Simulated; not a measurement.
Input

```yaml
crystal:
  lattice:
    - [-1.6695741103, 1.3724380769, 1.2239555768]
    - [1.3724380769, -1.6695741103, 1.2239555768]
    - [3.0937622839, 3.0937622839, -1.7681607662]
  atoms:
    - { symbol: Mn, position: [0.958353868, 0.041646132, 0.0] }
    - { symbol: Mn, position: [0.791646132, 0.208353868, 0.5] }
hamiltonian:
  xc: pbe
  pseudopotentials:
    kind: paw_fr
    paw:
      Mn: "pseudopotentials/Mn.paw"
basis:
  ecutwfc: 420
  fft_grid_basis: typed
kpoints:
  mp_grid: { grid: [16, 16, 8], shift: [0, 0, 0] }
magnetization:
  noncollinear: true
  spin_orbit: true
scf:
  occupations: { method: fermi_dirac, width: 0.1 }
```

Terminal output

```
Engine: dft, x86_64-unknown-linux-gnu
Pseudopotentials: kind: paw_fr
Pseudopotential: Mn, paw_fr, valence charge 15, recommended cutoff 420 eV (normal) 
Functional definition: PBE
  parameter kappa = 0.804
  parameter beta = 0.06672455060314922
  exchange = pbe_x(kappa = kappa, mu = beta*pi^2/3)
  correlation = pbe_c(beta = beta)
non-collinear run that drives no moment, with spin-orbit: no starting moment large enough to seed its density (crystal.atoms[].spin), no starting occupations that ask for one, no magnetisation constraint and no magnetic field, so the semilocal B_xc is pinned to zero
Crystal: 2 atoms, lattice volume = 21.440 Å³
Basis set: ecut = 420 eV, 391 PW (Γ)
Bands: 38, of which v1, the nominal top of the filled ones, is band 30 counted from 1 (29 counted from 0)
Symmetry: 4 space group operations + 4 with time reversal
Magnetic group: BNS 15.86 (UNI 93), of the structure as read, at distance tolerance 2.8e-5 Å
k-points: 554 of 2048
Projection manifold: j_resolved (fully-relativistic pseudo-atomic orbitals)
Non-local potential: Mn, projectors of the file, l = 0: 3, l = 1: 4, l = 2: 6, l = 3: 2
PAW form: soft (Blöchl's): semilocal exchange-correlation on the pseudo side does not see the compensation charge
PAW one-centre angular grid: Mn, 590 points (default); XC on 64 Gauss nodes
Initial density: superposition of atomic densities (chi_scale 0.1, normalization cell)
Initial wavefunctions: pseudopotential atomic-orbital guess
Functional: x = pbe(κ = 0.804, μ = 0.2195149727645171), c = pbe(β = 0.06672455060314922)
SCF iter   1: F=—  HF=-7798.640559 eV  |F-HF|=—  |Δ(HF+E_count)|=         —  Δρ=1.31e-1  dr2=2.59e0  dr2_m=0.00e0 (ungated)  ethr=3.10e-3  |M|=0.00e0 ∫|m|=0.00e0 μB  |m|>n=0.0e0 m-floor=0.0e0 τ_xc=0.0e0  β_m=0.30  ⟨swp⟩=7.7  Hψ=50097  notcnv=0
SCF iter   2: F=—  HF=-7798.063068 eV  |F-HF|=—  |Δ(HF+E_count)|=   5.77e-1  Δρ=5.24e-2  dr2=4.62e-1  dr2_m=0.00e0 (ungated)  ethr=3.10e-3  |M|=0.00e0 ∫|m|=0.00e0 μB  |m|>n=0.0e0 m-floor=0.0e0 τ_xc=0.0e0  β_m=0.39  ⟨swp⟩=2.7  Hψ=19289  notcnv=0
SCF iter   3: F=—  HF=-7797.930278 eV  |F-HF|=—  |Δ(HF+E_count)|=   1.33e-1  Δρ=1.24e-2  dr2=1.02e-2  dr2_m=0.00e0 (ungated)  ethr=1.54e-3  |M|=0.00e0 ∫|m|=0.00e0 μB  |m|>n=0.0e0 m-floor=0.0e0 τ_xc=0.0e0  β_m=0.61  ⟨swp⟩=2.0  Hψ=16325  notcnv=0
SCF iter   4: F=—  HF=-7797.932567 eV  |F-HF|=—  |Δ(HF+E_count)|=   2.29e-3  Δρ=4.56e-3  dr2=2.24e-3  dr2_m=0.00e0 (ungated)  ethr=3.39e-5  |M|=0.00e0 ∫|m|=0.00e0 μB  |m|>n=0.0e0 m-floor=0.0e0 τ_xc=0.0e0  β_m=0.80  ⟨swp⟩=2.0  Hψ=22415  notcnv=0
SCF iter   5: F=—  HF=-7797.933483 eV  |F-HF|=—  |Δ(HF+E_count)|=   9.16e-4  Δρ=1.49e-3  dr2=2.60e-4  dr2_m=0.00e0 (ungated)  ethr=7.47e-6  |M|=0.00e0 ∫|m|=0.00e0 μB  |m|>n=0.0e0 m-floor=0.0e0 τ_xc=0.0e0  β_m=0.71  ⟨swp⟩=2.0  Hψ=16301  notcnv=0
SCF iter   6: F=—  HF=-7797.933414 eV  |F-HF|=—  |Δ(HF+E_count)|=   6.87e-5  Δρ=1.87e-4  dr2=2.50e-6  dr2_m=0.00e0 (ungated)  ethr=8.66e-7  |M|=0.00e0 ∫|m|=0.00e0 μB  |m|>n=0.0e0 m-floor=0.0e0 τ_xc=0.0e0  β_m=0.64  ⟨swp⟩=2.2  Hψ=15445  notcnv=0
SCF iter   7: F=—  HF=-7797.933415 eV  |F-HF|=—  |Δ(HF+E_count)|=   9.11e-7  Δρ=4.86e-5  dr2=3.26e-7  dr2_m=0.00e0 (ungated)  ethr=8.34e-9  |M|=0.00e0 ∫|m|=0.00e0 μB  |m|>n=0.0e0 m-floor=0.0e0 τ_xc=0.0e0  β_m=0.73  ⟨swp⟩=2.0  Hψ=18864  notcnv=0
SCF iter   8: F=-7797.933415 eV  HF=-7797.933415 eV  |F-HF|=5.37e-11  |Δ(HF+E_count)|=   3.42e-8  Δρ=2.71e-6  dr2=7.87e-10  dr2_m=0.00e0 (ungated)  ethr=3.33e-10  |M|=0.00e0 ∫|m|=0.00e0 μB  |m|>n=0.0e0 m-floor=0.0e0 τ_xc=0.0e0  ⟨swp⟩=3.0  Hψ=26505  notcnv=0
SCF 1 converged in 8 iterations: F = -7797.933415 eV  dr2 = 7.87e-10
SCF converged after 8 iterations
Magnetization: |M| = 0.0000 μB,  M = (+0.0000, +0.0000, +0.0000) μB
Absolute magnetization: 0.0000 μB (∫|m|)
  site 0: m = (+0.0000, +0.0000, +0.0000) μB, |m| = 0.0000 μB  (R = 1.02 Å)
  site 1: m = (+0.0000, +0.0000, +0.0000) μB, |m| = 0.0000 μB  (R = 1.02 Å)
Free energy (F): -7797.933415 eV
Harris-Foulkes:  -7797.933415 eV  (|F-HF|=5.37e-11)
Internal energy: -7797.839600 eV  (E = F + TS)
E sigma→0 (E₀):  -7797.886508 eV
Entropy (-TS):   -0.093815 eV (-46.907 meV/atom)
Fermi energy:    20.265957 eV
--- Per-component energies (eV) ---
  E_band       = -312.767783
  E_kinetic    = 617.359141
  E_local      = -3118.804153  (includes V_loc(G=0)·N_el)
  E_nonlocal   = 472.494712
  E_hartree    = 1299.240070
  E_xc         = -231.782272
  E_vxc        = -297.064849  (∫ρ·V_xc dr)
  E_paw        = -2592.580354  (= ΣΔE_a)
  E_vpaw       = -585.234372  (= ΣTr[D̂ρ^β])
  E_aug_tail   = -0.000017  (compensation charges beyond the density's cutoff)
  E_ewald      = -4243.766727
  E_smearing   = -0.093815  (= −TS)
  E_closure    = 0.000000  (closes the sum)
  Σ components = -7797.933415   (vs F -7797.933415, Δ=0.00e0)
```

Launched by

```sh
dft run input.yaml --threads 1 --pin off --max-ram 3584MiB --backend cpu --events-out ev --progress --plain --runs-dir out
```

On 1 thread of Intel(R) Xeon(R) Platinum 8259CL CPU @ 2.50GHz (Skylake/Cascade Lake) (shared host) this took about 81 s of wall time and 81 s of CPU time.
